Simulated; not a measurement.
Here is an unrelaxed guess for BeZnTeO.

```cif
data_structure
_symmetry_space_group_name_H-M 'P4/mmm'
_symmetry_Int_Tables_number 123
_cell_length_a 3.3994
_cell_length_b 3.3994
_cell_length_c 6.1518
_cell_angle_alpha 90.000
_cell_angle_beta 90.000
_cell_angle_gamma 90.000
_cell_volume 71.09
loop_
_atom_site_label
_atom_site_type_symbol
_atom_site_symmetry_multiplicity
_atom_site_Wyckoff_symbol
_atom_site_fract_x
_atom_site_fract_y
_atom_site_fract_z
_atom_site_occupancy
Be1 Be 1 a 0.00000 0.00000 0.00000 1
Zn1 Zn 1 d 0.50000 0.50000 0.50000 1
Te1 Te 1 c 0.50000 0.50000 0.00000 1
O1 O 1 b 0.00000 0.00000 0.50000 1
```

Computed with DFT PBE, scalar-relativistic, plane waves, PAW. Plane waves to 420 eV, a k mesh through Γ of 6×6×4 on the computed 4-atom cell and Gaussian smearing (0.10 eV); no spin polarisation.

Formation energies are uncorrected and refer to the elements' standard structures at the same level (O₂ as a molecule).

Problem. What does a single point on this coarse mesh give?

Solution. The pressure is -4.2 GPa (the mean over three directions, positive in compression), the largest force is 0.00 eV/Å (symmetry fixes the atoms), and the energy is −0.02 eV/atom against the elements. The shortest distance is 2.40 Å.

Problem. How much does it gain on relaxing, and where does it end?

Solution. Relaxing gains under 0.1 eV/atom (the start's value is from the coarse mesh, so the gain is rough) in 11 ionic steps and ends at −0.09 eV/atom on the finer mesh. The symmetry stays P4/mmm (No. 123). The volume per atom shrinks by 12.3 %, from 17.8 to 15.6 Å³. The shortest distance goes from 2.40 Å (Be–Te and Zn–O) to 2.44 Å (Be–Te and Zn–O). The ratio c/a of the conventional cell changes by a factor of 0.84. Conventional cell: a = 3.447 Å, c = 5.247 Å. Be has 4 Te at 2.44 Å and 2 O at 2.62 Å; Zn is surrounded by 4 O at 2.44 Å and 2 Te at 2.62 Å; Te has 4 Be at 2.44 Å and 2 Zn at 2.62 Å; O is surrounded by 4 Zn at 2.44 Å and 2 Be at 2.62 Å.

The last run used a 14×14×10 mesh (in the run's order of axes) for its 4-atom cell and Gaussian smearing of 0.10 eV. These runs have no spin–orbit coupling, which can matter for Te. The reference form of Te is held partly by dispersion forces, which this level lacks. The relaxation can't lower the symmetry of the start. Symmetry constrained the relaxation, so the result can be a saddle point. Another cell of BeZnTeO relaxed alike, in P3m1, lies 0.82 eV/atom lower, so this cell isn't the stable form at this level.

Wall times with 4 atoms in the input, where recorded: PBE single point, 4.8 s; PBE cell relaxation (3 runs), 27 s to 8 min each. They ran on one thread of Intel Xeon at 2.7 GHz. Launch command: `dft run input.yaml --threads 1 --pin off --max-ram 2560MiB --backend cpu --events-out ev --progress --plain --runs-dir out`. This isn't a like-for-like benchmark. The hosts were shared, so the times are rough. The program was a development build.
